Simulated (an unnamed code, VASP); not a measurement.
# CsBr: VASP beside the unnamed code

```xyz
2
Lattice="0.0000 3.6570 3.6570 3.6570 0.0000 3.6570 3.6570 3.6570 0.0000" Properties=species:S:1:pos:R:3 pbc="T T T"
Cs    0.0000    0.0000    0.0000
Br    3.6570    3.6570    3.6570
```

The cell was built by a generator and needn't be a form met in nature.

Alike in both runs: task single point; functional HSE06; k mesh 4 × 4 × 4; no spin polarisation.

|  | VASP | unnamed code |
| --- | --- | --- |
| version | VASP 6.6.1 | unnamed code |
| potentials or method | VASP PAW PBE potentials, release 64 (Cs_sv, Br) | plane waves, PAW |
| plane-wave cutoff (eV) | 520 | 420 |
| occupations | gaussian, width 0.01 eV | fixed |
| valence electrons in the cell | 16 | 16 |

```csv
,VASP,unnamed code,unnamed code less VASP
gap on the k mesh at the Fermi level (eV),5.46,5.47,+0.010
pressure (GPa),0.2,0.2,+0.01
```

The unnamed code warned: «stress_exchange_threshold_loose».

Caveats: the PAW data sets were made with another functional, which shifts forces and pressure a little (VASP); spin-orbit coupling is left out, which moves the levels of the heavy elements.

Time and hardware:

- unnamed code: 9.9 s of wall time on 4 threads (processor not recorded), started by `dft run input.yaml --threads 4 --pin off --max-ram 3686MiB --backend cpu --events-out ev --progress --plain --runs-dir out`.

Each run was timed once on a shared host, so it is rough. A run may also have computed things that aren't shown. The unnamed code was a development build.
